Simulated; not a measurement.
Level of theory: DFT PBE, scalar-relativistic, plane waves, PAW. All cells share a 420 eV cutoff and Γ-centred k meshes spaced at most about 0.3 Å⁻¹ (about 0.25 or finer for metals, 2π included). No spin polarisation.

These are static total energies at zero pressure.

Compare these two cells of Hg2TeF2, each relaxed at this level.

1.

```cif
data_structure
_symmetry_space_group_name_H-M 'P4_2/mnm'
_symmetry_Int_Tables_number 136
_cell_length_a 5.2348
_cell_length_b 5.2348
_cell_length_c 9.9204
_cell_angle_alpha 90.000
_cell_angle_beta 90.000
_cell_angle_gamma 90.000
_cell_volume 271.85
loop_
_atom_site_label
_atom_site_type_symbol
_atom_site_symmetry_multiplicity
_atom_site_Wyckoff_symbol
_atom_site_fract_x
_atom_site_fract_y
_atom_site_fract_z
_atom_site_occupancy
Hg1 Hg 4 e 0.00000 0.00000 0.21022 1
Te1 Te 2 b 0.00000 0.00000 0.50000 1
F1 F 4 g 0.78967 0.21033 0.00000 1
```

2.

```cif
data_structure
_symmetry_space_group_name_H-M 'Pmm2'
_symmetry_Int_Tables_number 25
_cell_length_a 3.2457
_cell_length_b 5.5529
_cell_length_c 6.5077
_cell_angle_alpha 90.000
_cell_angle_beta 90.000
_cell_angle_gamma 90.000
_cell_volume 117.29
loop_
_atom_site_label
_atom_site_type_symbol
_atom_site_symmetry_multiplicity
_atom_site_Wyckoff_symbol
_atom_site_fract_x
_atom_site_fract_y
_atom_site_fract_z
_atom_site_occupancy
Hg1 Hg 1 a 0.00000 0.00000 0.90871 1
Hg2 Hg 1 b 0.00000 0.50000 0.47883 1
Te1 Te 1 a 0.00000 0.00000 0.32348 1
F1 F 2 h 0.50000 0.24556 0.73259 1
```

Question: Which would you expect to be lower, and how large is the difference?

Answer: They are level within the accuracy (3 meV/atom apart, with cell 1 the lower in these runs). Cell 1 has space group P4_2/mnm (No. 136), 27.2 Å³/atom and a gap of 0.77 eV on its mesh; cell 2 has space group Pmm2 (No. 25), 23.5 Å³/atom and no gap. The shortest distance is 2.14 Å (Te–F) in cell 1 and 2.41 Å (Hg–F) in cell 2. In cell 1, around Hg lie 2 F at 2.60 Å and 1 Te at 2.87 Å; Te is surrounded by 2 F at 2.14 Å and 2 Hg at 2.87 Å; F is surrounded by 1 Te at 2.14 Å and 2 Hg at 2.60 Å. In cell 2, Hg on its first site is surrounded by 4 F at 2.41 Å and 1 Te at 2.70 Å; Te is surrounded by 1 Hg at 2.70 Å, 2 Hg at 2.95 Å, 2 Te at 3.25 Å and 4 F at 3.40 Å; F is surrounded by 2 Hg at 2.41 Å, 2 Hg at 2.71 Å, 2 F at 2.73–2.83 Å, 2 F at 3.25 Å and 2 Te at 3.40 Å; 1 more site not described. Both come from invented guesses. The lowest form computed isn't among them: it has space group R3m (No. 160), 26.2 Å³/atom and lies 95 meV/atom below the best shown.

The k mesh leaves some 4 meV/atom of noise in the energy of each metallic cell. No dispersion correction is applied, so the spacing and binding between layers, chains or molecules are poorly described (Pmm2), and this can change margins and order among such cells. Spin–orbit coupling, which can matter for Hg and Te, is left out. Kohn–Sham gaps at this level usually fall short of measured ones. The missing spin–orbit coupling can work the other way here. Cells relaxed within their symmetry can be saddle points. Some candidate types were left out of the draw beforehand, so a known form may be missing.
